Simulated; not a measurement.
Input

```yaml
crystal:
  lattice:
    - [3.7923553075, 0.0, 0.0]
    - [0.0, 3.7923553075, 0.0]
    - [0.0, 0.0, 3.7923553075]
  atoms:
    - { symbol: C, position: [0.0, 1.0, 1.0] }
    - { symbol: C, position: [0.5, 0.5, 0.5] }
    - { symbol: C, position: [0.25, 0.0, 0.5] }
    - { symbol: C, position: [0.75, 0.0, 0.5] }
    - { symbol: C, position: [0.5, 0.25, 1.0] }
    - { symbol: C, position: [0.5, 0.75, 0.0] }
    - { symbol: C, position: [1.0, 0.5, 0.25] }
    - { symbol: C, position: [1.0, 0.5, 0.75] }
hamiltonian:
  xc: lda
  pseudopotentials:
    kind: paw
    paw:
      C: "pseudopotentials/C.paw"
basis:
  ecutwfc: 420
  fft_grid_basis: typed
kpoints:
  mp_grid: { grid: [9, 9, 9], shift: [0, 0, 0] }
magnetization:
  spin_polarized: false
scf:
  occupations: { method: fermi_dirac, width: 0.1 }
```

Terminal output

```
Warning: the record states the generating functional pbe (its physics header spells it `PBE`), which answers neither for hamiltonian.xc's functional nor for the lda family's — results may be inconsistent (PPs are generated against a specific XC)
Engine: dft, x86_64-unknown-linux-gnu
Pseudopotentials: kind: paw
Pseudopotential: C, paw, valence charge 4, recommended cutoff 420 eV (normal) 
Functional definition: SPW92
  exchange = slater_x
  correlation = pw_c
Crystal: 8 atoms, lattice volume = 54.541 Å³
Basis set: ecut = 420 eV, 1045 PW (Γ)
Bands: 24, of which v1, the nominal top of the filled ones, is band 16 counted from 1 (15 counted from 0)
Symmetry: 48 space group operations
Space group: Pm-3n (ITA 223), of the structure as read, at distance tolerance 3.8e-5 Å
k-points: 35 of 729
Non-local potential: C, projectors of the file, l = 0: 2, l = 1: 2, l = 2: 1
PAW form: soft (Blöchl's): semilocal exchange-correlation on the pseudo side does not see the compensation charge
PAW frozen core: C, regenerated for the run's functional, and the local potential with it (the file was generated under x = pbe(κ = 0.804, μ = 0.2195149727645171), c = pbe(β = 0.06672455060314922))
PAW one-centre angular grid: C, 110 points (default); XC on 64 Gauss nodes
Initial density: superposition of atomic densities (neutral atoms: chi_scale 0, normalization atom), corrected by the library's trained network
Initial wavefunctions: pseudopotential atomic-orbital guess
Functional: x = slater, c = lda
SCF iter   1: F=—  HF=-1907.134619 eV  |F-HF|=—  |Δ(HF+E_count)|=         —  Δρ=6.11e-3  dr2=2.09e-2  ethr=1.77e-3  ⟨swp⟩=4.1  Hψ=3439  notcnv=0
SCF iter   2: F=—  HF=-1907.129436 eV  |F-HF|=—  |Δ(HF+E_count)|=   5.18e-3  Δρ=2.71e-3  dr2=3.58e-3  ethr=6.53e-5  ⟨swp⟩=1.0  Hψ=1120  notcnv=0
SCF iter   3: F=—  HF=-1907.128915 eV  |F-HF|=—  |Δ(HF+E_count)|=   5.21e-4  Δρ=4.81e-4  dr2=5.92e-5  ethr=1.12e-5  ⟨swp⟩=2.2  Hψ=1231  notcnv=0
SCF iter   4: F=—  HF=-1907.128911 eV  |F-HF|=—  |Δ(HF+E_count)|=   4.56e-6  Δρ=3.25e-5  dr2=2.68e-7  ethr=1.85e-7  ⟨swp⟩=2.3  Hψ=1422  notcnv=0
iter 5 did not close the SCF: its close was put off for the readings that it lacked (scf_convergence_deferred on its scf_iter line)
SCF iter   5: F=-1907.128911 eV  HF=-1907.128911 eV  |F-HF|=2.13e-9  |Δ(HF+E_count)|=   1.77e-8  Δρ=8.85e-6  dr2=1.71e-8  ethr=8.37e-10  ⟨swp⟩=2.2  Hψ=1264  notcnv=0
SCF iter   6: F=-1907.128911 eV  HF=-1907.128911 eV  |F-HF|=4.32e-11  |Δ(HF+E_count)|=   3.02e-9  Δρ=7.88e-7  dr2=2.09e-10  ethr=5.34e-11  ⟨swp⟩=1.0  Hψ=1836  notcnv=0
SCF 1 converged in 6 iterations: F = -1907.128911 eV  dr2 = 2.09e-10
SCF converged after 6 iterations
Free energy (F): -1907.128911 eV
Harris-Foulkes:  -1907.128911 eV  (|F-HF|=4.32e-11)
Internal energy: -1907.027698 eV  (E = F + TS)
E sigma→0 (E₀):  -1907.078304 eV
Entropy (-TS):   -0.101212 eV (-12.652 meV/atom)
Fermi energy:    11.355941 eV
--- Per-component energies (eV) ---
  E_band       = 124.708698
  E_kinetic    = 632.888903
  E_local      = -330.844415  (includes V_loc(G=0)·N_el)
  E_nonlocal   = 235.387935
  E_hartree    = 42.443311
  E_xc         = -370.594760
  E_vxc        = -459.679526  (∫ρ·V_xc dr)
  E_paw        = -716.239316  (= ΣΔE_a)
  E_vpaw       = -37.930811  (= ΣTr[D̂ρ^β])
  E_aug_tail   = 0.000014  (compensation charges beyond the density's cutoff)
  E_ewald      = -1400.572031
  E_core_change = 0.502660  (= ΣΔE_core)
  E_smearing   = -0.101212  (= −TS)
  E_closure    = 0.000000  (closes the sum)
  Σ components = -1907.128911   (vs F -1907.128911, Δ=0.00e0)
```

Timing: the run behind this (8 atoms in its input) took 1.6 s of wall time on 2 threads (processor not recorded). The program was a development build.
